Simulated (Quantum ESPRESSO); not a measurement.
Crystal: GaF.

```xyz
2
Lattice="0.0000 2.5770 2.5770 2.5770 0.0000 2.5770 2.5770 2.5770 0.0000" Properties=species:S:1:pos:R:3 pbc="T T T"
Ga    1.2885    1.2885    1.2885
F     0.0000    0.0000    0.0000
```

The cell was built by a generator and needn't be a form met in nature.

| Quantity | Value |
| --- | --- |
| Program | Quantum ESPRESSO 7.5 |
| Task | phonons |
| Functional | PBEsol |
| Potentials or basis | GBRV 1.5 PBEsol |
| Cutoff | 762 eV |
| Density cutoff | 6095 eV |
| k mesh | 4 × 4 × 4, shifted |
| Occupations | fermi-dirac, width 0.05 eV |
| Spin | no spin polarisation |
| Mixing beta | 0.5 |
| Most SCF iterations | 120 |
| SCF threshold | 4e-10 Ry |

The cell and the atoms were relaxed first, to 21.19 Å³/atom (a = 3.914 Å, b = 3.914 Å, c = 3.914 Å, α = 60.00°, β = 60.00°, γ = 60.00°), and the response was taken there.

The first run showed a gap, so the response started from a second, tighter run with fixed occupations.

Q: How polar is the lattice: what are the Born charges, the two dielectric constants and the LO-TO splitting?

A: Born charges ±1.51 e; dielectric constants 4.51 (electrons alone) and 32.82 (static); transverse and longitudinal modes at 79 and 213 cm⁻¹.

Caveat: the volume moved by over 15 % at a fixed basis, so the end points are rough.

Run time: the PBEsol phonon run behind this took 11 min (wall time) on one thread of AMD EPYC (Zen 3). The host was shared with other jobs.
